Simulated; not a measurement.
Consider a crystal of Si5F in space group P6/mmm (No. 191), with Si on 4h and 1a; F on 1b.

All numbers below come from an electronic-structure code, DFT PBE, scalar-relativistic, plane waves, PAW. Cutoff 420 eV, Γ-centred mesh, Gaussian smearing, no spin polarisation.

The zero of energy is the elements' standard structures at the same level (F₂ as a molecule); no fitted shifts are applied.

Q: Which cell and coordinates does it relax to?

A:

Space group P6/mmm (No. 191). a = 4.352 Å, b = 4.352 Å, c = 5.149 Å, α = 90.00°, β = 90.00°, γ = 120.00°
```json
{"atom": "Si", "site": "4h", "symmetry": "3m.", "x": "0.3333", "y": "0.6667", "z": "0.7416"}
{"atom": "Si", "site": "1a", "symmetry": "6/mmm", "x": "0.0000", "y": "0.0000", "z": "0.0000"}
{"atom": "F", "site": "1b", "symmetry": "6/mmm", "x": "0.0000", "y": "0.0000", "z": "0.5000"}
```

Around Si on a site of symmetry 3m lie 5 Si at 2.49–2.66 Å, 3 F at 2.80 Å and 3 Si at 2.84 Å; Si on a site of symmetry 6/mmm is surrounded by 2 F at 2.57 Å and 12 Si at 2.84 Å; F is surrounded by 2 Si at 2.57 Å and 12 Si at 2.80 Å (long contacts). Another local minimum with the same sites may exist.

Q: And its energy and gap?

A: The energy over the elements is +0.02 eV/atom and the gap on the 12×12×8 mesh of the 6-atom cell is 0 eV (a metal). The formation energy is too near zero to say whether this cell lies below the elements.

The last run used Gaussian smearing of 0.10 eV. The k mesh leaves some 4 meV/atom of noise in the energy of each metallic cell. A structure relaxed within its symmetry needn't be a true minimum. Another cell of Si5F relaxed alike, in Cmm2, lies 198 meV/atom lower, so this cell isn't the stable form at this level.

Wall-clock times with 6 atoms in the input, where recorded: PBE single point (3 runs), 1.9 to 6.8 s each; PBE cell relaxation (3 runs), 25 s to 3.2 min each. They ran on one thread of Intel Xeon Platinum 8488C (Sapphire Rapids). Launch command: `dft run input.yaml --threads 1 --pin off --max-ram 2560MiB --backend cpu --events-out ev --progress --plain --runs-dir out`. This isn't a like-for-like benchmark. The hosts were shared, and the program was a development build.
